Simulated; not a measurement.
An input:

```yaml
crystal:
  lattice:
    - [2.520213093, 0.0, 0.0]
    - [0.0, 2.520213093, 0.0]
    - [0.0, 0.0, 2.520213093]
  atoms:
    - { symbol: Re, position: [0.0, 0.0, 0.0] }
hamiltonian:
  xc: rpbe
  pseudopotentials:
    kind: paw
    paw:
      Re: "pseudopotentials/Re.paw"
basis:
  ecutwfc: 420
  fft_grid_basis: typed
kpoints:
  mp_grid: { grid: [14, 14, 14], shift: [0, 0, 0] }
magnetization:
  spin_polarized: false
scf:
  occupations: { method: fermi_dirac, width: 0.1 }
  lower_state_search: "off"
output:
  stress: true
  write_density: true
  write_potential: true
  elf: true
  volumetric_format: npy
```

Output

```
Engine: dft, aarch64-unknown-linux-gnu
Pseudopotentials: kind: paw
Pseudopotential: Re, paw, valence charge 15, recommended cutoff 420 eV (normal) 
Functional definition: RPBE
  parameter kappa = 0.804
  parameter beta = 0.06672455060314922
  exchange = rpbe_x(kappa = kappa, mu = beta*pi^2/3)
  correlation = pbe_c(beta = beta)
Crystal: 1 atoms, lattice volume = 16.007 Å³
Basis set: ecut = 420 eV, 305 PW (Γ)
Bands: 12, of which v1, the nominal top of the filled ones, is band 8 counted from 1 (7 counted from 0)
Symmetry: 48 space group operations
Space group: Pm-3m (ITA 221), of the structure as read, at distance tolerance 2.5e-5 Å
k-points: 120 of 2744
Non-local potential: Re, projectors of the file, l = 0: 3, l = 1: 2, l = 2: 2, l = 3: 1
PAW form: soft (Blöchl's): semilocal exchange-correlation on the pseudo side does not see the compensation charge
PAW frozen core: Re, regenerated for the run's functional, and the local potential with it (the file was generated under x = pbe(κ = 0.804, μ = 0.2195149727645171), c = pbe(β = 0.06672455060314922))
PAW one-centre angular grid: Re, 590 points (default); XC on 64 Gauss nodes
Initial density: superposition of atomic densities (neutral atoms: chi_scale 0, normalization atom), corrected by the library's trained network
Initial wavefunctions: pseudopotential atomic-orbital guess
Functional: x = rpbe, c = pbe(β = 0.06672455060314922)
SCF iter   1: F=—  HF=-10879.564412 eV  |F-HF|=—  |Δ(HF+E_count)|=         —  Δρ=4.20e-3  dr2=9.80e-4  ethr=1.77e-3  ⟨swp⟩=5.0  Hψ=8113  notcnv=0
SCF iter   2: F=—  HF=-10879.564554 eV  |F-HF|=—  |Δ(HF+E_count)|=   1.43e-4  Δρ=2.46e-3  dr2=3.18e-4  ethr=6.53e-6  ⟨swp⟩=1.4  Hψ=2530  notcnv=0
SCF iter   3: F=—  HF=-10879.564779 eV  |F-HF|=—  |Δ(HF+E_count)|=   2.24e-4  Δρ=2.77e-4  dr2=8.85e-6  ethr=2.12e-6  ⟨swp⟩=2.5  Hψ=1972  notcnv=0
SCF iter   4: F=—  HF=-10879.564776 eV  |F-HF|=—  |Δ(HF+E_count)|=   2.62e-6  Δρ=7.15e-5  dr2=2.05e-7  ethr=5.90e-8  ⟨swp⟩=2.2  Hψ=1955  notcnv=0
iter 5 did not close the SCF: its close was put off for the readings that it lacked (scf_convergence_deferred on its scf_iter line)
SCF iter   5: F=-10879.564776 eV  HF=-10879.564776 eV  |F-HF|=7.93e-9  |Δ(HF+E_count)|=   2.01e-7  Δρ=1.49e-5  dr2=1.43e-8  ethr=1.37e-9  ⟨swp⟩=2.5  Hψ=2272  notcnv=0
SCF iter   6: F=-10879.564776 eV  HF=-10879.564776 eV  |F-HF|=2.71e-10  |Δ(HF+E_count)|=   4.94e-9  Δρ=3.37e-6  dr2=7.16e-10  ethr=9.50e-11  ⟨swp⟩=4.9  Hψ=7198  notcnv=0
SCF 1 converged in 6 iterations: F = -10879.564776 eV  dr2 = 7.16e-10
SCF converged after 6 iterations
Free energy (F): -10879.564776 eV
Harris-Foulkes:  -10879.564776 eV  (|F-HF|=2.71e-10)
Internal energy: -10879.528603 eV  (E = F + TS)
E sigma→0 (E₀):  -10879.546689 eV
Entropy (-TS):   -0.036174 eV (-36.174 meV/atom)
Fermi energy:    22.365749 eV
--- Per-component energies (eV) ---
  E_band       = -102.958895
  E_kinetic    = 543.122966
  E_local      = -896.442587  (includes V_loc(G=0)·N_el)
  E_nonlocal   = 50.550997
  E_hartree    = 323.635547
  E_xc         = -404.128212
  E_vxc        = -303.490289  (∫ρ·V_xc dr)
  E_paw        = -8672.471241  (= ΣΔE_a)
  E_vpaw       = -143.970825  (= ΣTr[D̂ρ^β])
  E_aug_tail   = -0.000072  (compensation charges beyond the density's cutoff)
  E_ewald      = -1823.777826
  E_core_change = -0.018175  (= ΣΔE_core)
  E_smearing   = -0.036174  (= −TS)
  E_closure    = 0.000000  (closes the sum)
  Σ components = -10879.564776   (vs F -10879.564776, Δ=0.00e0)
--- Stress (GPa, compression-positive) ---
       24.288430      -0.000000       0.000000
        0.000000      24.288430       0.000000
        0.000000       0.000000      24.288430
  P = ⅓ Tr σ = 24.2884 GPa (242.884 kbar)
--- Band table (eV; the first three rows and the last of 120) ---
  k-point 0: bands = ["-57.9319", "-19.1654", "-19.1654", "-19.1654", "12.6969", "16.5064", "16.5064", "26.1988", "26.1988", "26.1988", "37.8390", "37.8390"]
  k-point 1: bands = ["-57.9261", "-19.2443", "-19.1589", "-19.1589", "12.8789", "16.5513", "16.7062", "25.9124", "25.9124", "26.2192", "36.8827", "38.2228"]
  k-point 2: bands = ["-57.9098", "-19.4610", "-19.1407", "-19.1407", "13.3728", "16.6794", "17.3073", "25.1907", "25.1907", "26.2765", "35.0176", "39.2164"]
  k-point 119: bands = ["-57.5848", "-20.2552", "-20.2552", "-20.2552", "17.0966", "17.0966", "17.0966", "29.3561", "29.3561", "29.7597", "34.6837", "34.6837"]
```

Run time: the RPBE equation of state behind this took 1.7 s on 2 threads of Arm Neoverse V1. The host was shared with other jobs. The program was a development build.
